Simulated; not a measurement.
Theory: DFT PBE, scalar-relativistic, plane waves, PAW. All cells share a 420 eV cutoff and Γ-centred k meshes spaced at most about 0.3 Å⁻¹ (about 0.25 or finer for metals, 2π included). No spin polarisation.

Formation energies are uncorrected and refer to the elements' standard structures at the same level (N₂ as a molecule).

Temperature and zero-point effects are left out. Larger cells and other orderings weren't all tried, so the list isn't exhaustive. The cell is a metal run without spin; a magnetic state may lie lower.

A search for ZrAl3N4 gave 4 distinct relaxed structures. Coordination counts N atoms around Al and Zr (those within 1.25 times the shortest such distance or 1.15 times the sum of covalent radii; a plus sign parts nearer from farther groups; a slash parts the counts of unlike sites). Cells relaxed within their symmetry can be saddle points.

**Question.** Which structure of ZrAl3N4 came out lowest?

**Answer.** The one with Zr and Al ordered on rock salt sites, space group P4/mmm (No. 123), reached from: Zr and Al ordered on rock salt sites. It has a = 3.031 Å, c = 8.488 Å, 9.7 Å³/atom, no gap on the mesh. Around Zr lie 4 N at 2.14 Å, 2 N at 2.29 Å, 4 Zr at 3.03 Å and 8 Al at 3.12 Å; Al on a site of symmetry 4mm is surrounded by 1 N at 1.98 Å, 4 N at 2.14 Å, 1 N at 2.26 Å, 8 Al at 2.92–3.03 Å and 4 Zr at 3.12 Å; Al on a site of symmetry 4/mmm has 2 N at 1.95 Å and 4 N at 2.14 Å; N on a site of symmetry 4mm has 1 Al at 1.95 Å, 4 Al at 2.14 Å and 1 Zr at 2.29 Å; 2 more sites not described. Its energy over the elements is −1.09 eV/atom. A negative formation energy is needed for stability but isn't enough: competing phases decide. An observed structure of this formula, if there is one, may be missing.

```cif
data_structure
_symmetry_space_group_name_H-M 'P4/mmm'
_symmetry_Int_Tables_number 123
_cell_length_a 3.0313
_cell_length_b 3.0313
_cell_length_c 8.4884
_cell_angle_alpha 90.000
_cell_angle_beta 90.000
_cell_angle_gamma 90.000
_cell_volume 78.00
loop_
_atom_site_label
_atom_site_type_symbol
_atom_site_symmetry_multiplicity
_atom_site_Wyckoff_symbol
_atom_site_fract_x
_atom_site_fract_y
_atom_site_fract_z
_atom_site_occupancy
Zr1 Zr 1 a 0.00000 0.00000 0.00000 1
Al1 Al 2 h 0.50000 0.50000 0.26681 1
Al2 Al 1 b 0.00000 0.00000 0.50000 1
N1 N 2 g 0.00000 0.00000 0.26971 1
N2 N 1 d 0.50000 0.50000 0.50000 1
N3 N 1 c 0.50000 0.50000 0.00000 1
```

**Question.** How much higher is the Pm-3m structure with 9.9 Å³/atom and coordination Zr 6, Al 6 (reached from: Zr and Al ordered on rock salt sites)?

**Answer.** 129 meV/atom. It has no gap on its mesh.

**Question.** How much higher is the I4/mmm structure with 9.7 Å³/atom and coordination Zr 6, Al 2+4/6 (reached from: Zr and Al ordered on rock salt sites)?

**Answer.** 88 meV/atom. It has no gap on its mesh.

Some structure types and database cells were kept out of the candidates from the start, so a known form may be missing.
